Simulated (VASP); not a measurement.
# BN: convergence, elastic tensor

BN, F-43m (no. 216), 2 atoms in the cell. LDA, elastic tensor by finite differences; PAW potentials N, B (LDA set). VASP 6.6.1.

Wanted: bulk modulus within 1.5 %; shear modulus within 3 %; lowest eigenvalue of the elastic tensor within 5 %.

Geometry: relaxed with this functional.

POSCAR:
```
BN
1.0
    0.0000000000      1.7912202867      1.7912202867
    1.7912202867      0.0000000000      1.7912202867
    1.7912202867      1.7912202867      0.0000000000
N B
1 1
Direct
    0.2500000000      0.2500000000      0.2500000000
    0.0000000000      0.0000000000      0.0000000000
```

The series start from Plane-wave cutoff (eV): 600; k mesh: 12x12x12; SCF threshold (eV): 1e-7; Precision mode: Accurate; Displacements: NFREE 2, POTIM 0.015. Each series keeps the choices made before it, and each single choice may use up half of a tolerance.

On the elastic constants: by a convention, VASP's IBRION = 6 tables leave the cell's pressure out of the nine constants of the upper-left block (C11, C12, …, C33), while the moduli follow from the slopes of stress against strain, which include it. A cell that was relaxed at other settings is under some stress, which a low cutoff or a coarse mesh can make large. So each run's own pressure, from the first "in kB" line of its OUTCAR, was added to those nine before the moduli below were worked out. For the runs in the tables it lies between −6.1 and 0.32 GPa (negative under tension).

## Plane-wave cutoff (eV)

| Plane-wave cutoff (eV) | Bulk modulus (GPa) | Shear modulus (GPa) | Lowest eigenvalue of the elastic tensor (GPa) | Time (s) |
|---|---|---|---|---|
| 400 | 438.7 | 429.9 | 503.4 | 56 |
| 480 | 410.4 | 407.8 | 479.8 | 43 |
| 600 | 401.9 | 402.9 | 475 | 70 |
| 720 | 404.2 | 404.2 | 476.2 | 61 |
| 880 (reference) | 404.2 | 403.8 | 475.8 | 131 |

## k mesh

| k mesh | Bulk modulus (GPa) | Shear modulus (GPa) | Lowest eigenvalue of the elastic tensor (GPa) | Time (s) |
|---|---|---|---|---|
| 6x6x6 | 402.1 | 402.4 | 474.4 | 13 |
| 8x8x8 | 401.9 | 402.9 | 475 | 23 |
| 10x10x10 | 402 | 402.9 | 475 | 47 |
| 12x12x12 | 401.9 | 402.9 | 475 | 70 |
| 16x16x16 (reference) | 401.9 | 402.9 | 475 | 166 |

## SCF threshold (eV)

| SCF threshold (eV) | Bulk modulus (GPa) | Shear modulus (GPa) | Lowest eigenvalue of the elastic tensor (GPa) | Time (s) |
|---|---|---|---|---|
| 0.001 | 390.9 | 402.4 | 482.8 | 9.8 |
| 0.0001 | 405.8 | 403.4 | 476.1 | 12 |
| 1e-5 | 405.5 | 402.8 | 474.9 | 15 |
| 1e-7 (reference) | 402.1 | 402.4 | 474.4 | 13 |

## Precision mode

| Precision mode | Bulk modulus (GPa) | Shear modulus (GPa) | Lowest eigenvalue of the elastic tensor (GPa) | Time (s) |
|---|---|---|---|---|
| Accurate | 402.1 | 402.4 | 474.4 | 13 |
| Normal | 402.1 | 402.5 | 474.4 | 9.4 |
| Single | 402.2 | 402.5 | 474.6 | 13 |

## Displacements

| Displacements | Bulk modulus (GPa) | Shear modulus (GPa) | Lowest eigenvalue of the elastic tensor (GPa) | Time (s) |
|---|---|---|---|---|
| NFREE 2, POTIM 0.015 | 402.1 | 402.4 | 474.4 | 13 |
| NFREE 4 | 401.7 | 402.5 | 474.4 | 28 |
| NFREE 1 | 394.5 | 404.8 | 474.4 | 8.1 |
| POTIM 0.005 | crashed | crashed | crashed | 7.0 |
| POTIM 0.03 | 402.2 | 402.2 | 474.4 | 16 |

VASP's message at the runs that stop: IBZKPT: not all point group operations associated with the symmetry operators of the crystalline lattice are members of the point group of the reciprocal lattice.

## Question

The rows run from the loosest to the tightest (no order: precision mode, displacements). For each series: choose the loosest value from which every tighter one stays within half of the tolerance; where there is no order, keep the first row unless others stay within half of the tolerance and take at least 30 % less time, and then take the fastest.

## Answer

- Plane-wave cutoff (eV): 600
- k mesh: 6x6x6
- SCF threshold (eV): 1e-7, the tightest run, since the next looser one is off by more than half of the tolerance (convergence isn't shown beyond it)
- Precision mode: Accurate
- Displacements: NFREE 2, POTIM 0.015

## All choices together

| Input | Bulk modulus (GPa) | Shear modulus (GPa) | Lowest eigenvalue of the elastic tensor (GPa) | Time (s) |
|---|---|---|---|---|
| program defaults, KSPACING-like mesh of 0.5 per A (naive) | 439.7 | 429.2 | 503 | 6.3 |
| chosen settings | 402.1 | 402.4 | 474.4 | 13 |
| reference settings throughout | 404.2 | 403.8 | 475.8 | 416 |

The chosen settings stay within the tolerance of the reference run, but the reference itself isn't shown to be converged in: SCF threshold (eV).

## The input

INCAR:
```
SYSTEM = BN
PREC = Accurate
ENCUT = 600
EDIFF = 1E-7
ISMEAR = 0
SIGMA = 0.02
LREAL = .FALSE.
LASPH = .TRUE.
ALGO = Normal
NELM = 120
LWAVE = .FALSE.
LCHARG = .FALSE.
GGA = CA
IBRION = 6
NFREE = 2
POTIM = 0.015
NSW = 1
ISIF = 3
KPAR = 2
```

KPOINTS:
```
Automatic mesh
0
Gamma
  6 6 6
  0 0 0
```

Commands:
```
cat potpaw_LDA.64/N/POTCAR potpaw_LDA.64/B/POTCAR > POTCAR
mpirun -np 2 vasp_std > vasp.out
```

The chosen input took VASP 6.6.1 13 s on 2 cores (Intel Xeon 6975P-C (Granite Rapids)), a shared host.

## An input that fails: stress derivatives not asked (ISIF 2)

It runs to its end, but its output holds no elastic tensor.

Changes against the starting input:
```
- ISIF = 3
+ ISIF = 2
```
